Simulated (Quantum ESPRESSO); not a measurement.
Crystal: CuO.

```
Cu O
1.0
     2.83633    0.00000    0.00000
    -1.41816    2.45633    0.00000
     0.00000    0.00000    2.76811
Cu O
1 1
Cartesian
  0.0000 0.0000 0.0000
  1.4182 0.8188 1.3841
```

Measurements of this composition are mostly on another form, of space group No. 15.

Program: Quantum ESPRESSO 7.5. Alike in all runs: potentials or basis SSSP 1.3 efficiency PBE; no spin polarisation; cell as given; k mesh 11 × 11 × 10; cutoff (eV) 748; smearing fermi-dirac 0.05 eV.

Order these runs on this cell by their pressure, lowest first.
A. level LDA; hubbard projectors ortho-atomic; form of the LDA correlation PZ81; mixing beta 0.5; dos occupations tetrahedra_opt
B. level LDA+U; U Cu d U = 5 eV; hubbard projectors ortho-atomic; form of the LDA correlation PZ81; mixing beta 0.3; dos occupations tetrahedra_opt
C. level LDA+U; U Cu d U = 2 eV; hubbard projectors ortho-atomic; form of the LDA correlation PZ81; mixing beta 0.3; dos occupations tetrahedra_opt
D. level PBE; mixing beta 0.5

A (-16.5 GPa), C (-15.0 GPa), B (-12.2 GPa), D (-1.0 GPa).

Caveats: an odd number of electrons without spin polarisation forces a metal; a magnetic or distorted state may lie lower; the run has no spin polarisation; the potentials were made for another functional, which shifts forces and pressure (some runs); U without spin polarisation on a metal has little footing (some runs).

Not every run made on this cell is shown here.

Cost: 4 timed runs behind this (inputs of 2 atoms) needed 27 to 65 s of wall time each, on one thread of Intel Xeon Platinum 8259CL (Skylake/Cascade Lake) or Intel Xeon at 2.7 GHz. For example: PBE single point, 27 s. The hosts were shared with other jobs.
